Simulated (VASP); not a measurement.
# FeNi₃: magnetic anisotropy, by functional

FeNi₃, Pmmn (no. 59), 8 atoms in the cell.

| Functional | Largest energy difference between the axes (meV per magnetic atom) | Spin moment (muB per cell) | Time (s) |
|---|---|---|---|
| PBE | 0.06 | 8.97 | 2887 |
| PBEsol | 0.07 | 8.95 | 2327 |

Limits: Only parallel moments were run, and another order may be the real one; the mesh and smearing weren't varied, so small differences aren't settled; the dipole interaction of the moments (shape anisotropy) isn't included.

## Input of the first row

INCAR.step1:
```
  PREC = Accurate
  ENCUT = 450
  EDIFF = 1E-8
  NELM = 200
  ALGO = Normal
  ISMEAR = -5
  SIGMA = 0.1
  LREAL = F
  LASPH = T
  LMAXMIX = 4
  LORBIT = 11
  LWAVE = F
  LCHARG = T
  GGA = PE
  GGA_COMPAT = F
  ISYM = 2
  ISPIN = 2
  MAGMOM = 1.5 1.5 1.5 1.5 1.5 1.5 3.5 3.5
  NBANDS = 52
```

INCAR.step2:
```
  PREC = Accurate
  ENCUT = 450
  EDIFF = 1E-8
  NELM = 200
  ALGO = Normal
  ISMEAR = -5
  SIGMA = 0.1
  LREAL = F
  LASPH = T
  LMAXMIX = 4
  LORBIT = 11
  LWAVE = F
  LCHARG = F
  GGA = PE
  GGA_COMPAT = F
  ISYM = 2
  LSORBIT = T
  LORBMOM = T
  MAGMOM = 0 0 1.5 0 0 1.5 0 0 1.5 0 0 1.5 0 0 1.5 0 0 1.5 0 0 3.5 0 0 3.5
  SAXIS = 0 0 1
  ICHARG = 11
  NBANDS = 104
```

INCAR.step3, as INCAR.step2 but for:
```
- SAXIS = 0 0 1
+ SAXIS = 1 0 0
```

INCAR.step4 changes the same tag again: SAXIS = 0 1 0.

KPOINTS:
```
k-points
0
Gamma
  10 8 9
```

POSCAR:
```
FeNi3
1.0
    4.0332198600      0.0000000000      0.0000000000
    0.0000000000      4.9686762000      0.0000000000
    0.0000000000      0.0000000000      4.3129282100
Ni Fe
6 2
Direct
    0.5000000000      0.7534501800      0.6678648700
    0.0000000000      0.2534501800      0.3321351300
    0.0000000000      0.7465498200      0.3321351300
    0.5000000000      0.2465498200      0.6678648700
    0.5000000000      0.5000000000      0.1723276600
    0.0000000000      0.0000000000      0.8276723400
    0.0000000000      0.5000000000      0.8327454300
    0.5000000000      0.0000000000      0.1672545700
```

Commands (each step's output is kept before the next begins):
```
cat potpaw_PBE.64/Ni/POTCAR potpaw_PBE.64/Fe/POTCAR > POTCAR
cp INCAR.step1 INCAR
mpirun -np 4 vasp_std > vasp.out
cp INCAR.step2 INCAR
mpirun -np 4 vasp_ncl > vasp.out
cp INCAR.step3 INCAR
mpirun -np 4 vasp_ncl > vasp.out
cp INCAR.step4 INCAR
mpirun -np 4 vasp_ncl > vasp.out
```

Changes of the last row against the first:
```
(all steps)
- GGA = PE
+ GGA = PS
```

VASP 6.6.1 took 2887 s on 4 cores (Intel Xeon Platinum 8488C (Sapphire Rapids)), a shared host.
